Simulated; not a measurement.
# Relaxing PaC in the rocksalt structure

The computed numbers are results of r²SCAN, scalar-relativistic (collinear spin) in a plane-wave PAW code at 500 eV, Γ-centred 12×12×12 mesh, 0.05 eV Gaussian smearing. The datasets are the program's generated set soft_2.

The structure was built from a prototype; whether the compound forms in it isn't claimed.

Starting cell:

```xyz
2
Lattice="0.0000 2.6192 2.6192 2.6192 0.0000 2.6192 2.6192 2.6192 0.0000" Properties=species:S:1:pos:R:3 pbc="T T T"
Pa    2.6192    2.6192    2.6192
C     0.0000    0.0000    0.0000
```

Starting moments (μB, in the order of the atoms): 1.0, 0.0.

The first steps of the search for zero pressure:

| run | level | k-mesh | kind | V (Å³/atom) | P (GPa) | gap on the mesh (eV) |
| --- | --- | --- | --- | --- | --- | --- |
| 1 | PBE, 420 eV | 6×6×6 | fixed cell | 17.97 | -13.8 | metal |

(1) At which volume does r²SCAN reach zero pressure?

Answer:

(1) 16.47 Å³/atom, about 8.3 % under the start.

The steps that followed:

| run | level | k-mesh | kind | V (Å³/atom) | P (GPa) | E − E(final) (meV/atom) | gap on the mesh (eV) |
| --- | --- | --- | --- | --- | --- | --- | --- |
| 2 | PBE, 420 eV | 6×6×6 | fixed cell | 17.07 | -6.3 | – | metal |
| 3 | PBE, 420 eV | 6×6×6 | fixed cell | 16.47 | -1.0 | – | metal |
| 4 | PBE, 420 eV | 6×6×6 | fixed cell | 16.38 | 0.2 | – | metal |
| 5 | r²SCAN | 12×12×12 | fixed cell | 16.38 | 1.1 | 0.4 | metal |
| 6 | r²SCAN | 12×12×12 | fixed cell | 16.50 | -0.2 | 0.0 | metal |
| 7 | r²SCAN | 12×12×12 | fixed cell | 16.47 | 0.0 | 0.0 | metal |

Cell and atoms are those of this level's equilibrium.

The final structure (symmetry read at 0.01 Å). Symmetry: Fm-3m, No. 225, cubic system. The conventional cell has a = 5.089 Å, b = 5.089 Å, c = 5.089 Å, α = 90.00°, β = 90.00°, γ = 90.00°. Pa (site symmetry m-3m) has 6 C at 2.54 Å as nearest neighbours. C (site symmetry m-3m) is surrounded by 6 Pa at 2.54 Å. (Neighbours are counted to 15 % beyond the shortest distance.)

- None of 4 magnetic starts ended more than 0.5 meV/atom under the solution without spin polarisation.
- At the final geometry the gap, band path included, is zero (metallic) and no site carries a moment.
- The equation of state gives B0 = 178 GPa.
- Against the elements' standard states, run alike and uncorrected, the formation energy is -0.57 eV/atom.
- The runs in the table took roughly 0.7 core-minutes.

**Reading the result.**

With 17 valence electrons in the calculation's cell and no magnetic order, the bands, two electrons each, can't all be full or empty: band theory demands a metal. (Only strong correlation, outside this picture, could make a Mott insulator of it.)

The equation of state has an unusual shape (B0′ outside 2.8 to 7.5), so B0 is less sure. Spin–orbit coupling, which matters for such heavy elements, is left out. The run wasn't fully tested for a lower electronic state.
